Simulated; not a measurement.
# PrSb: rattling a relaxed structure

The cell was reached from a generator's guess, though it ends in a space group that the part of the Crystallography Open Database at hand lists for this formula.

Theory: DFT PBE, scalar-relativistic, plane waves, PAW, and for the lanthanide a 4f-in-core norm-conserving potential. Cutoff 660 eV; k points 12×12×12 on the computed 2-atom cell (Γ-centred); Gaussian smearing, width 0.10 eV; no spin polarisation.

The cell below (2 atoms, space group Fm-3m (No. 225)) is relaxed within its symmetry.

```
Pr Sb
1.0
     0.00000    3.21750    3.21750
     3.21750    0.00000    3.21750
     3.21750    3.21750    0.00000
Pr Sb
1 1
Direct
  0.50000 0.50000 0.50000
  0.00000 0.00000 0.00000
```

For the test a repeat of it with 4 atoms (edges 4.55, 4.55, 7.88 Å) was strained at random (σ = 1.5 % a component), the atoms were moved at random (σ = 0.10 Å), and all was relaxed again on a coarse 6×6×6 mesh (in the run’s order of axes) with 0.20 eV smearing, with no symmetry imposed.

Spin–orbit coupling, which can matter for Sb, is left out.

Task: What happens?

Result: It returns, within 1 meV/atom of the unmoved cell on that mesh and with the same symmetry when read at 0.1 Å (R-3m at 0.01 Å, so small strains and shifts remain). No instability shows in this cell; modes of other wave vectors, which need another repeat, aren't tested.

The lanthanide is trivalent by construction, without f bands, f moments or other valences.

Wall-clock times, where recorded: PBE single point (4 atoms), 15 s; PBE cell relaxation (2 runs, 2 to 4 atoms), 32 s to 5.3 min each. They ran on one thread of Arm Neoverse V2. Launch command: `dft run input.yaml --threads 1 --pin off --max-ram 2816MiB --backend cpu --events-out ev --progress --plain --runs-dir out`. This isn't a like-for-like benchmark. The hosts were shared, and the program was a development build.
